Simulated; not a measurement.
## How far is this Ru2Pt from the hull?

These are results of DFT PBE, scalar-relativistic, plane waves, PAW, not measurements. All cells share a 420 eV cutoff and Γ-centred k meshes spaced about 0.3 Å⁻¹ or finer (0.25 for metals, 2π included). No spin polarisation.

The zero of energy is the elements' standard structures at the same level; no fitted shifts are applied.

Temperature and zero-point effects are left out. For metals, differences of a few meV/atom aren't resolved. These runs have no spin–orbit coupling, which can matter for Pt.

The only competitors are the elements: no database compound of this system was among the rivals.

The candidate was reached from: a cell proposed by chemical analogy.

```
CELL_PARAMETERS angstrom
-1.36116 1.36116 5.83013
1.36116 -1.36116 5.83013
1.36116 1.36116 -5.83013
ATOMIC_POSITIONS crystal
Ru 0.32504 0.32504 0.00000
Ru 0.67496 0.67496 0.00000
Pt 0.00000 0.00000 0.00000
```

Q: Is it stable, and against what?

A: Stable against them. Its formation energy is -0.010 eV/atom. The lowest competing mixture at this composition is this:

| phase | space group | source | share of atoms | ΔE_f (eV/atom) |
| --- | --- | --- | --- | --- |
| Ru | - | element | 0.6667 | 0.000 |
| Pt | - | element | 0.3333 | 0.000 |

The mixture lies at 0.000 eV/atom, and the candidate lies 10 meV/atom below it. The candidate matches no cell in the subsets of the Crystallography Open Database and the Materials Project at hand. So it is stable against the phases compared, though an unlisted phase or errors of the functional could undo that. Phonons aren't part of this comparison.
